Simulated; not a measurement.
# Calculated with an electronic-structure code: WI2, single run

Input:

```yaml
crystal:
  lattice:
    - [7.264974, 0.0, 0.0]
    - [0.0, 7.264974, 0.0]
    - [0.0, 0.0, 4.140736]
  atoms:
    - { symbol: W, position: [0.0, 0.0, 0.0] }
    - { symbol: W, position: [0.5, 0.5, 0.5] }
    - { symbol: I, position: [0.3, 0.3, 0.0] }
    - { symbol: I, position: [0.2, 0.8, 0.5] }
    - { symbol: I, position: [0.7, 0.7, 0.0] }
    - { symbol: I, position: [0.8, 0.2, 0.5] }
  symmetry: { tolerance: 0.0003 }
kpoints:
  mp_grid: { grid: [3, 3, 4], shift: [0, 0, 0] }
magnetization:
  spin_polarized: false
scf:
  occupations: { method: cold, width: 0.0353 }
  max_iter: 100
hamiltonian:
  pseudopotentials: { kind: paw }
  xc: r2scan
  hubbard: { sites: [{ species: W, l: f, u_eff: 4.0 }] }
basis:
  ecutwfc: 500
output:
  forces: true
  stress: true
  eigenvalues: true
```

The command:

```bash
dft run input.yaml --threads 1 --pin off --max-ram 2560MiB --backend cpu --events-out ev --progress --plain --runs-dir out
```

Origin of the cell: a known structure type with other elements, at an estimated volume, so it need not be a known compound.

Output:

```
Error: inconsistent input (hamiltonian.hubbard.sites[].l, hamiltonian.hubbard.sites[].shell): hamiltonian.hubbard: the W pseudopotential carries no l=3 pseudo-atomic shell — pick an l its table provides
```

Q: What is wrong with this input?

A: It holds a U on a shell that isn't there: `hamiltonian.hubbard` typed as { sites: [{ species: W, l: f, u_eff: 4.0 }] }. The program refused the input.

The run took 0.51 s on 1 thread of AMD EPYC 7R43 64-Core Processor (Zen 3), on a shared host, peak memory 0.11 GiB, from the program's own first density.
